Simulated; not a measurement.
**4 guesses for HoSbTe3 and where they end**

Theory: DFT PBE, scalar-relativistic, plane waves, PAW, and for the lanthanide a 4f-in-core norm-conserving potential. All cells share a 690 eV cutoff and Γ-centred k meshes spaced at most about 0.3 Å⁻¹ (about 0.25 or finer for metals, 2π included). No spin polarisation in the final relaxations.

Each guess was relaxed in cell and atoms at zero pressure, within the symmetry of its start. Temperature and zero-point effects are left out. Coordination counts Te atoms around Ho and Sb (those within 1.25 times the shortest such distance or 1.15 times the sum of covalent radii, 1.27 where that leaves under three; the shortest distance is added where it exceeds 1.18 times the sum of covalent radii).

```
guess    made from  start group  V start (Å³/atom)                 end group  V end (Å³/atom)  coordination at the end  gap on mesh (eV)  E over the lowest end (meV/atom)
    1  SrSnO3 type        Pm-3m               25.7                         ?                ?                        ?                 ?                                 ?
    2  random cell        Pm-3m               31.3  Pm-3m (cubic perovskite)             38.4   Ho 6, Sb 12 from 4.1 Å                 0                               105
    3  random cell       P4/mmm               30.8                    P4/mmm             33.8    Ho 4, Sb 8 from 3.3 Å                 0                                 0
    4  random cell       P6/mmm               31.8                    P6/mmm             42.0   Ho 12 from 4.3 Å, Sb 6                 0                               375
```

Guess 1 as it starts:

```
Ho Sb Te
1.0
     5.04388    0.00000    0.00000
     0.00000    5.04388    0.00000
     0.00000    0.00000    5.04388
Ho Sb Te
1 1 3
Direct
  0.50000 0.50000 0.50000
  0.00000 0.00000 0.00000
  0.50000 0.00000 0.00000
  0.00000 0.50000 0.00000
  0.00000 0.00000 0.50000
```

**Question.** Fill in the missing row: what does this guess relax into, and where does it rank?

**Answer.** It ends in the cubic perovskite type, space group Pm-3m (No. 221), with a = 5.653 Å, 36.1 Å³/atom and no gap. It lies 199 meV/atom over the lowest end, above guess 2 and below guess 4. Counting Te atoms around Ho and Sb, this end has Ho 12 from 4.0 Å, Sb 6 and the lowest (guess 3) has Ho 4, Sb 8 from 3.3 Å.

```
Ho Sb Te
1.0
     5.65316    0.00000    0.00000
     0.00000    5.65316    0.00000
     0.00000    0.00000    5.65316
Ho Sb Te
1 1 3
Direct
  0.50000 0.50000 0.50000
  0.00000 0.00000 0.00000
  0.50000 0.00000 0.00000
  0.00000 0.50000 0.00000
  0.00000 0.00000 0.50000
```

Formation energies are uncorrected and refer to the elements' standard structures at the same level.

**Question.** Is the lowest end bound against the elements?

**Answer.** Yes: its formation energy is −0.10 eV/atom. A negative formation energy is needed for stability but isn't enough: competing phases decide.

These runs have no spin–orbit coupling, which can matter for Sb and Te. The reference form of Te is held partly by dispersion forces, which this level lacks. Cells relaxed within their symmetry can be saddle points. A lower structure may well exist outside this small set. Some structure types and database cells were kept out of the candidates from the start, so a known form may be missing.

The lanthanide is trivalent by construction, without f bands, f moments or other valences. The reference runs of the other elements, and any phases without the lanthanide, used 420 eV, which shifts energies against them by under 10 meV/atom. The lanthanide's reference is the lowest of its hcp, dhcp and fcc cells.

Cost: 4 of the runs behind this (PBE cell relaxation; inputs of 5 atoms) needed 3.3 to 18 min of wall time each, on one thread of Intel Xeon at 2.5 GHz (Skylake/Cascade Lake). Launch command: `dft run input.yaml --threads 1 --pin off --max-ram 2560MiB --backend cpu --events-out ev --progress --plain --runs-dir out`. The hosts were shared, so the times are rough. The program was a development build.
